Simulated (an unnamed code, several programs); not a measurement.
LaYN2, ordered on the wurtzite lattice (Pmc2_1) with 8 atoms a cell, relaxed with PBE in the unnamed code (plane waves, PAW): it is orthorhombic, Pmc2_1 (No. 26); a = 4.033 Å, b = 7.076 Å, c = 5.540 Å in the conventional setting, 19.76 Å³ an atom. Y is surrounded by 4 N at 2.28–2.33 Å; La is surrounded by 4 N at 2.40–2.50 Å; N is surrounded by 2 Y at 2.28–2.29 Å and 2 La at 2.40 Å; N is surrounded by 2 Y at 2.33 Å and 2 La at 2.50 Å. The cell was then scaled with its shape and fractional coordinates held, which makes it stiffer than a relaxed compression. Simulation only: spin-unpolarised, and no claim that this is the phase found in nature.

| V (Å³/atom) | E (meV/atom) |
| --- | --- |
| 18.575 | 26.79 |
| 19.761 | 0.00 |
| 20.354 | 5.60 |
| 20.946 | 21.54 |

Question: Pass a cubic E = c₀ + c₁u + c₂u² + c₃u³, with u = V − 19.909 Å³, through these points.

Answer: c₀ = 0.33, c₁ = +4.730, c₂ = 16.583, c₃ = -1.3719 (meV and Å³).

Question: Where is the minimum, and what bulk modulus follows?

Answer: dE/du = 0 at u = -0.140, so V₀ = 19.77 Å³. B = V₀ d²E/dV² = 19.77 × (2c₂ + 6c₃u) = 19.77 × 34.320 = 678 meV/Å³, and 1 meV/Å³ is 0.16022 GPa: 109 GPa. A third-order Birch-Murnaghan fit to all five points gives 19.77 Å³ and 108 GPa.

Question: Predict the energy and the pressure at the withheld volume, 19.168 Å³.

Answer: With u = -0.741: E ≈ 6.49 meV and P = −dE/dV ≈ +3.54 GPa. The run gives 6.41 meV and, from its stress, +3.52 GPa.

Run times: 5 of the runs behind this (PBE single point; inputs of 8 atoms) took 10 to 12 s of wall time each (median 11 s), on 2 threads of Arm Neoverse V2. Launch command: `dft run input.yaml --threads 2 --pin off --max-ram 3686MiB --backend cpu --events-out ev --progress --plain --runs-dir out`. The hosts were shared, so the times are rough. The unnamed code was a development build.
